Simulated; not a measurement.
All numbers below come from DFT PBE, scalar-relativistic, plane waves, PAW, and for the lanthanide a 4f-in-core norm-conserving potential. All cells share a 630 eV cutoff and Γ-centred k meshes spaced about 0.3 Å⁻¹ or finer (0.25 for metals, 2π included). No spin polarisation.

A search over trial structures of DyBe gave this relaxed cell.

```cif
data_structure
_symmetry_space_group_name_H-M 'P 1'
_symmetry_Int_Tables_number 1
_cell_length_a 4.7178
_cell_length_b 4.7178
_cell_length_c 4.0325
_cell_angle_alpha 90.000
_cell_angle_beta 90.000
_cell_angle_gamma 120.000
_cell_volume 77.73
loop_
_atom_site_label
_atom_site_type_symbol
_atom_site_fract_x
_atom_site_fract_y
_atom_site_fract_z
_atom_site_occupancy
Dy1 Dy 0.33333 0.66667 0.25000 1
Dy2 Dy 0.66667 0.33333 0.75000 1
Be1 Be 0.00000 0.00000 0.25000 1
Be2 Be 0.00000 0.00000 0.75000 1
```

Question: Does it survive phonon and random-displacement tests?

Answer: As far as tested, yes. The phonons on a 2×2×2 q mesh of the computed 4-atom cell show no imaginary mode. (Phonon run: 10×10×10 k mesh, Gaussian smearing of 0.10 eV.) After random moves of the atoms it relaxes back. The optical modes at Γ run from 103 to 789 cm⁻¹, and the highest mode on the mesh lies at 800 cm⁻¹. Dy is surrounded by 3 Be at 2.72 Å, 6 Be at 3.39 Å, 6 Dy at 3.39 Å and 2 Dy at 4.03 Å; Be has 2 Be at 2.02 Å and 3 Dy at 2.72 Å. The phonon run warned that its eigensolver hadn't fully converged.

Phonons of metals hang on the k mesh and the smearing.

The lanthanide is trivalent by construction, without f bands, f moments or other valences.

Wall times, where recorded: PBE cell relaxation (4 atoms), 4.6 min on one thread; PBE phonon run, 10 min on 3 threads. They ran on Intel Xeon Platinum 8375C (Ice Lake). Launch command of the longer: `dft run input.yaml --threads 3 --pin off --max-ram 8448MiB --backend cpu --events-out ev --progress --plain --runs-dir out`. Each time covers all that its run computed. The hosts were shared with other jobs. The program was a development build.
